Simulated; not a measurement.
CaCl2 in the 3R-MoS2-type structure (r2SCAN+rVV10 geometry), in the program:

```
Ca Cl
1.0
     1.94189    1.12115    6.21490
    -1.94189    1.12115    6.21490
     0.00000   -2.24230    6.21490
Ca Cl
1 2
Direct
  0.00005 0.00005 0.00005
  0.41975 0.41975 0.41975
  0.24687 0.24687 0.24687
```

G0W0@PBE with 305 empty bands, a screening cutoff of 140 eV and a 4×4×4 mesh (PAW, contour deformation) gives 7.070 eV over the mesh points, from a PBE gap of 4.315 eV; it sums over 317 bands with 323 plane waves in the screening and a wave cutoff of 420 eV. The G0W0 figures hold for the stated bands, cutoff and mesh and aren't extrapolated. All values are calculated for a non-magnetic cell, which may be hypothetical.

(1) Estimate the gap with mesh 6×6×6, empty bands 131, screening cutoff 80 eV.

(2) Estimate the gap with starting point HSE06.

## Answers

(1) 6.880 eV (-0.190 eV), from a Kohn-Sham gap of 4.315 eV.

(2) 7.622 eV (+0.552 eV), from a Kohn-Sham gap of 5.725 eV.

Timing: 3 timed runs behind this (inputs of 3 atoms) took 4.3 to 8.4 min of wall time each, on 2 threads of Arm Neoverse V1. The hosts were shared, and the program was a development build.
